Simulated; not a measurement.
**CsH: projected DOS by orbital**

```yaml
crystal:
  lattice:
    - [5.34254, 0.00000, 0.00000]
    - [-2.67127, 4.62678, 0.00000]
    - [0.00000, 0.00000, 6.41277]
  atoms:
    - { symbol: Cs, position: [0.33333, 0.66667, 0.93801] }
    - { symbol: Cs, position: [0.66667, 0.33333, 0.43801] }
    - { symbol: H, position: [0.33333, 0.66667, 0.43799] }
    - { symbol: H, position: [0.66667, 0.33333, 0.93799] }
```

Atoms are numbered in the order listed.

The cell was built from the wurtzite type and relaxed in the same program, and has space group P6_3/mmc; it needn't be a known or the stable phase. The relaxation left the symmetry of that type.

Spin–orbit coupling is left out, though it moves levels of the heavy atoms by tenths of an eV or more.

All numbers below come from DFT, PBE, all-electron LAPW, scalar-relativistic.

The runs use a Γ-centred 12×12×6 k mesh, Fermi–Dirac smearing of 0.05 eV, basis error target 1 meV/atom, no spin polarisation.

States per eV for one atom of each kind, in 0.4 eV bins named by their centres, from the valence-band top, projected on a minimal set of Löwdin-orthogonalised atomic shells; orbitals are real harmonics on the Cartesian axes, equal curves share a column, and empty bins are left out, as is all above 4.0 eV, near the top of the computed bands.

Cs1 5p:

```
# E all pz px=py
-8.4 2.60 1.32 0.64
-8.0 9.74 2.06 3.84
-7.6 2.45 1.55 0.45
-0.8 0.02 0.01 0.01
-0.4 0.10 0.03 0.03
0.0 0.05 0.02 0.01
3.2 0.02 0.00 0.01
```

Cs1 6s:

```
# E all
-8.4 0.02
-8.0 0.06
-1.2 0.04
-0.8 0.19
-0.4 0.36
0.0 0.07
3.2 1.46
3.6 0.42
```

H3 1s:

```
# E all
-8.4 0.07
-8.0 0.04
-1.2 0.04
-0.8 0.34
-0.4 2.45
0.0 1.14
3.2 0.20
3.6 0.06
```

Timing: the run behind this (4 atoms in its input) took 38 s of wall time on one thread (processor not recorded). The program was a development build.
